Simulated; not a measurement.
LaSb (zincblende): gap against strain (uniaxial along x, other directions held)

Zincblende LaSb, relaxed with r2SCAN in a plane-wave code, then strained (uniaxial along x, other directions held; changes of length per length, axes as in the cell below) with the atoms relaxed again within the symmetry that is left. The symmetry is F-43m (No. 216, cubic); conventional cell a = 7.274 Å, 48.11 Å³ an atom. Around La lie 4 Sb at 3.15 Å; around Sb lie 4 La at 3.15 Å. (Calculated; spin-unpolarised; the phase may be known or hypothetical.)

```
La Sb
1.0
     0.00000    3.63697    3.63697
     3.63697    0.00000    3.63697
     3.63697    3.63697    0.00000
La Sb
1 1
Direct
  0.00000 0.00000 0.00000
  0.25000 0.25000 0.25000
```

Gaps are the least over each mesh (PBE 6×6×6, r2SCAN 6×6×6, HSE06 4×4×4 when unstrained) and the special points, which keep their unstrained names; stress is the change from the unstrained cell, compression positive.

```tsv
strain (%)	gap, PBE (eV)	gap, r2SCAN (eV)	gap, HSE06 (eV)	edges, HSE06	stress along the strain, r2SCAN (GPa)	energy rise, r2SCAN (meV/atom)
-3.46	–	–	1.735	W	–	–
0.0	1.310	1.539	1.837	W	0.00	0.0
+1.0	1.309	1.538	1.836	(0.229, -1/2, -0.271)	-0.36	0.4
+3.13	–	–	1.829	X → W	–	–
+5.77	1.273	1.497	1.787	X	-2.09	17.5
+5.8	–	–	1.786	X	–	–
```

Question: Estimate the row for a strain of -1.56 %.

Answer:
```tsv
strain (%)	gap, PBE (eV)	gap, r2SCAN (eV)	gap, HSE06 (eV)	edges, HSE06	stress along the strain, r2SCAN (GPa)	energy rise, r2SCAN (meV/atom)
-1.56	1.263	1.491	1.788	W	+0.56	1.5
```

With HSE06 the edges change from X → W (indirect) to X (direct) between +3.13 and +5.77 %.

No spin-orbit coupling is included; it can move band edges with weight on the heavy atoms by tenths of an eV.

Where an edge lies off the special points, it is a point of the mesh or the k point where a search put PBE's edge or least direct gap, reused for the other functionals, whose own edges may lie a little apart.

Coordinates of k points refer to the reciprocal vectors of the primitive cell of the runs.

The meshes of the hybrids are coarse, so their gaps aren't converged to the digits shown.

Wall times with 2 atoms in the input: PBE single point (4 runs), 1.7 to 5.2 s each; r2SCAN single point (4 runs), 3.9 to 9.8 s each; HSE06 single point (7 runs), 32 s to 3.5 min each. They ran on 4 threads of AMD EPYC (Zen 3) or Arm Neoverse V2 (where recorded). Launch command of the longest: `dft run input.yaml --threads 4 --pin off --max-ram 3686MiB --backend cpu --events-out ev --progress --plain --runs-dir out`. This isn't a like-for-like benchmark. Some hosts were shared, and the program was a development build.
